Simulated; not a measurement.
Two states of VF2

```yaml
crystal:
  lattice:
    - [4.97904, 0.00000, 0.00000]
    - [0.00000, 4.97904, 0.00000]
    - [0.00000, 0.00000, 3.27298]
  atoms:
    - { symbol: V, position: [0.00000, 0.00000, 0.00000] }
    - { symbol: V, position: [0.50000, 0.50000, 0.50000] }
    - { symbol: F, position: [0.30400, 0.30400, 0.00000] }
    - { symbol: F, position: [0.69600, 0.69600, 0.00000] }
    - { symbol: F, position: [0.80400, 0.19600, 0.50000] }
    - { symbol: F, position: [0.19600, 0.80400, 0.50000] }
```

Level: r2SCAN; 500 eV; 5×5×7 Γ-centred mesh; fermi-dirac occupations (width 0.0107 eV); the program, fixed geometry.

State A: V1 up, V2 down (collinear spin). State B: V1 up, V2 up (collinear spin).

Question: Compare the two self-consistent states.

Answer: State B is lower by 1.3 meV an atom at zero smearing.

```csv
state,free energy (meV/atom),largest moment in a small sphere (μB),net moment (μB/cell),gap on mesh (eV),pressure (GPa),largest force (eV/Å)
A,1.3,2.33,0.00,2.16,-7.8,0.14
B,0.0,2.34,6.00,1.45,-7.8,0.13
```

Origin: a known structure type with other elements, at an estimated volume, so it need not be a known compound. Caveats: an odd or shifted mesh can miss the band edges, so this level's true gap may be smaller.

Run times: of two timed runs behind this (inputs of 6 atoms), the shorter needed 49 s of wall time and the longer 54 s, on one thread (processor not recorded). The program was a development build.
